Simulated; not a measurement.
A relaxed cell of Zr5N2 is given with its symmetry left out. The cell was found from a proposed guess, not taken from experiment.

These are results of an electronic-structure code, DFT PBE, scalar-relativistic, plane waves, PAW, not measurements. Cutoff 420 eV, Γ-centred mesh, Gaussian smearing, no spin polarisation.

```
CELL_PARAMETERS angstrom
3.23572 0.00000 0.00000
-1.61786 2.80222 0.00000
0.00000 0.00000 13.21496
ATOMIC_POSITIONS crystal
Zr 0.00000 0.00000 0.00000
Zr 0.66667 0.33333 0.80033
Zr 0.33333 0.66667 0.19967
Zr 0.33333 0.66667 0.59720
Zr 0.66667 0.33333 0.40280
N 0.33333 0.66667 0.90076
N 0.66667 0.33333 0.09924
```

The zero of energy is the elements' standard structures at the same level (N₂ as a molecule); no fitted shifts are applied.

(1) Find its symmetry and describe it.

(2) What is its formation energy per atom?

(3) Is it a metal?

Results:

(1) P-3m1 (No. 164). Conventional cell: a = 3.236 Å, c = 13.215 Å. Zr on a site of symmetry -3m has 6 N at 2.28 Å and 12 Zr at 3.23–3.24 Å; Zr on a site of symmetry 3m is surrounded by 3 N at 2.29 Å and 12 Zr at 3.23–3.27 Å; Zr on a second site of symmetry 3m has 12 Zr at 3.18–3.27 Å; around N lie 6 Zr at 2.28–2.29 Å.

(2) −0.98 eV/atom.

(3) Yes, bands cross the Fermi level on the 12×12×4 mesh.

The last run used a 12×12×4 mesh (in the run's order of axes) for its 7-atom cell and Gaussian smearing of 0.10 eV. Symmetry constrained the relaxation, so the result can be a saddle point. Another cell of the same search, in P6_3/mmc, lies 27 meV/atom lower, so this cell isn't the stable form at this level.

Wall times, where recorded: PBE single point (7 atoms), 9.1 s; PBE cell relaxation (3 runs, 7 to 14 atoms), 15 s to 2.7 min each. They ran on one thread of Intel Xeon 6975P-C (Granite Rapids). Launch command: `dft run input.yaml --threads 1 --pin off --max-ram 2560MiB --backend cpu --events-out ev --progress --plain --runs-dir out`. The times give a sense of scale, and aren't a controlled comparison. The hosts were shared, so the times are rough. The program was a development build.
